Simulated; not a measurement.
Level of theory: DFT PBE, scalar-relativistic, plane waves, PAW. Settings: cutoff 420 eV, Γ-centred meshes spaced at most about 0.3 Å⁻¹, and about 0.25 Å⁻¹ or finer for metals (2π included), Gaussian smearing. No spin polarisation.

These are static total energies at zero pressure.

Question: Which of these relaxed structures of MgCd2Te3 is the lowest in energy?
A.

Space group P3m1 (No. 156). a = 4.659 Å, b = 4.659 Å, c = 11.373 Å, α = 90.00°, β = 90.00°, γ = 120.00°
| atom | site | symmetry | x | y | z |
| --- | --- | --- | --- | --- | --- |
| Mg | 1a | 3m. | 0.0000 | 0.0000 | 0.2516 |
| Cd | 1c | 3m. | 0.6667 | 0.3333 | 0.9180 |
| Cd | 1b | 3m. | 0.3333 | 0.6667 | 0.5813 |
| Te | 1a | 3m. | 0.0000 | 0.0000 | 0.0035 |
| Te | 1b | 3m. | 0.3333 | 0.6667 | 0.3291 |
| Te | 1c | 3m. | 0.6667 | 0.3333 | 0.6666 |

B.

Space group P6/mmm (No. 191). a = 6.680 Å, b = 6.680 Å, c = 4.971 Å, α = 90.00°, β = 90.00°, γ = 120.00°
```tsv
atom	site	symmetry	x	y	z
Mg	1a	6/mmm	0.0000	0.0000	0.0000
Cd	2c	-6m2	0.3333	0.6667	0.0000
Te	3g	mmm	0.5000	0.0000	0.5000
```

C.

Space group Cmmm (No. 65). a = 6.196 Å, b = 13.266 Å, c = 4.588 Å, α = 90.00°, β = 90.00°, γ = 90.00°
```tsv
atom	site	symmetry	x	y	z
Mg	2a	mmm	0.0000	0.0000	0.0000
Cd	4j	m2m	0.0000	0.3552	0.5000
Te	4j	m2m	0.0000	0.1409	0.5000
Te	2b	mmm	0.5000	0.0000	0.0000
```

Answer: A. The next of these, C, lies 152 meV/atom higher. Counting Te atoms around Cd and Mg (those within 1.25 times the shortest such distance or 1.15 times the sum of covalent radii; the shortest distance is added where it is long for a bond): A has Mg 4, Cd 4; C has Mg 6, Cd 5; B has Mg 12 from 4.2 Å, Cd 6. All come from invented guesses.

Spin–orbit coupling, which can matter for Te, is left out. Cells relaxed within their symmetry can be saddle points. Some structure types and database cells were kept out of the candidates from the start, so a known form may be missing.
